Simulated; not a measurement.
Computed with DFT PBE, scalar-relativistic, plane waves, PAW. All cells share a 420 eV cutoff and Γ-centred k meshes spaced at most about 0.3 Å⁻¹ (about 0.25 or finer for metals, 2π included). No spin polarisation.

Temperature and zero-point effects are left out.

Two relaxed structures of Zn3Cd2Te5:

A.

Space group R-3m:H (No. 166). a = 4.170 Å, b = 4.170 Å, c = 51.517 Å, α = 90.00°, β = 90.00°, γ = 120.00°
```json
{"atom": "Zn", "site": "3a", "symmetry": "-3m", "x": "0.0000", "y": "0.0000", "z": "0.0000"}
{"atom": "Zn", "site": "6c", "symmetry": "3m", "x": "0.0000", "y": "0.0000", "z": "0.1987"}
{"atom": "Cd", "site": "6c", "symmetry": "3m", "x": "0.3333", "y": "0.6667", "z": "0.0674"}
{"atom": "Te", "site": "6c", "symmetry": "3m", "x": "0.6667", "y": "0.3333", "z": "0.0313"}
{"atom": "Te", "site": "6c", "symmetry": "3m", "x": "0.6667", "y": "0.3333", "z": "0.2298"}
{"atom": "Te", "site": "3b", "symmetry": "-3m", "x": "0.3333", "y": "0.6667", "z": "0.1667"}
```

B.

Space group I4/mmm (No. 139). a = 4.206 Å, b = 4.206 Å, c = 29.440 Å, α = 90.00°, β = 90.00°, γ = 90.00°
| atom | site | symmetry | x | y | z |
| --- | --- | --- | --- | --- | --- |
| Zn | 4e | 4mm | 0.0000 | 0.0000 | 0.4035 |
| Zn | 2a | 4/mmm | 0.0000 | 0.0000 | 0.0000 |
| Cd | 4e | 4mm | 0.5000 | 0.5000 | 0.3002 |
| Te | 4e | 4mm | 0.5000 | 0.5000 | 0.4064 |
| Te | 2b | 4/mmm | 0.5000 | 0.5000 | 0.0000 |
| Te | 4e | 4mm | 0.5000 | 0.5000 | 0.1942 |

Question: Which would you expect to be lower, and how large is the difference?

Answer: A is lower, by 7 meV/atom. A has Zn and Cd ordered on rock salt sites, space group R-3m (No. 166), 25.9 Å³/atom and no gap on its mesh; B has Zn and Cd ordered on rock salt sites, space group I4/mmm (No. 139), 26.0 Å³/atom and no gap. In A, Zn on a site of symmetry -3m is surrounded by 6 Te at 2.90 Å; around Cd lie 6 Te at 3.04 Å; around Te on a site of symmetry 3m lie 3 Zn at 2.90 Å and 3 Cd at 3.04 Å; 3 more sites not described. In B, around Zn on a site of symmetry 4mm lie 6 Te at 2.84–2.98 Å; around Cd lie 6 Te at 2.98–3.13 Å; Te on a site of symmetry 4mm has 1 Zn at 2.76 Å, 4 Zn at 2.98 Å and 1 Cd at 3.13 Å; 3 more sites not described. Both come from invented guesses.

For metals, differences of a few meV/atom aren't resolved. These runs have no spin–orbit coupling, which can matter for Te. Cells relaxed within their symmetry can be saddle points.
